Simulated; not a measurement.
Method: DFT PBE, scalar-relativistic, plane waves, PAW. All cells share a 420 eV cutoff and Γ-centred k meshes spaced about 0.3 Å⁻¹ or finer (0.25 for metals, 2π included). No spin polarisation.

Temperature and zero-point effects are left out.

Two forms of SnBi₅O₂ were relaxed alike.

A.

```yaml
crystal:
  lattice:
    - [6.32414, 0.00000, 0.00000]
    - [-3.16207, 5.47686, 0.00000]
    - [0.00000, 0.00000, 7.08458]
  atoms:
    - { symbol: Sn, position: [0.00000, 0.00000, 0.50000] }
    - { symbol: Bi, position: [0.50000, 0.00000, 0.00000] }
    - { symbol: Bi, position: [0.00000, 0.50000, 0.00000] }
    - { symbol: Bi, position: [0.50000, 0.50000, 0.00000] }
    - { symbol: Bi, position: [0.33333, 0.66667, 0.46532] }
    - { symbol: Bi, position: [0.66667, 0.33333, 0.53468] }
    - { symbol: O, position: [0.33333, 0.66667, 0.77732] }
    - { symbol: O, position: [0.66667, 0.33333, 0.22268] }
```

B.

```yaml
crystal:
  lattice:
    - [5.51690, 0.00000, 0.00000]
    - [-2.75845, 4.77778, 0.00000]
    - [0.00000, 0.00000, 7.92377]
  atoms:
    - { symbol: Sn, position: [0.00000, 0.00000, 0.50000] }
    - { symbol: Bi, position: [0.33333, 0.66667, 0.72209] }
    - { symbol: Bi, position: [0.66667, 0.33333, 0.72209] }
    - { symbol: Bi, position: [0.66667, 0.33333, 0.27791] }
    - { symbol: Bi, position: [0.33333, 0.66667, 0.27791] }
    - { symbol: Bi, position: [0.00000, 0.00000, 0.00000] }
    - { symbol: O, position: [0.33333, 0.66667, 0.00000] }
    - { symbol: O, position: [0.66667, 0.33333, 0.00000] }
```

Task: Which is lower in energy, and by how much?

Result: A is lower, by 46 meV/atom. A has space group P-3m1 (No. 164), 30.7 Å³/atom and no gap on its mesh; B has space group P6/mmm (No. 191), 26.1 Å³/atom and no gap. Counting Bi or Sn atoms around O (for each partner element, those within 1.25 times its shortest distance or 1.15 times the sum of covalent radii, where it is the nearest in units of that sum or under 1.3), A has O 4 and B has O 2. The lower one is the more open, so pressure narrows the difference. Both come from trial cells of a structure search, whose lowest cell (C2, 28.2 Å³/atom) lies 152 meV/atom below the lower of the two.

Spin–orbit coupling, which can matter for Bi, is left out. In P-3m1, P6/mmm an odd number of electrons in the primitive cell allows no gap without spin; a larger cell or a magnetic state could open one. A magnetic state wasn't ruled out in cells without spin, among them P6/mmm. Cells relaxed within their symmetry can be saddle points. Some structure types and database cells were kept out of the candidates from the start, so a known form may be missing.

Run times: 3 of the runs behind this (PBE cell relaxation; inputs of 8 atoms) took 69 s to 5.9 min of wall time each, on one thread of Intel Xeon 6975P-C (Granite Rapids). Launch command: `dft run input.yaml --threads 1 --pin off --max-ram 2560MiB --backend cpu --events-out ev --progress --plain --runs-dir out`. The hosts were shared, so the times are rough. The program was a development build.
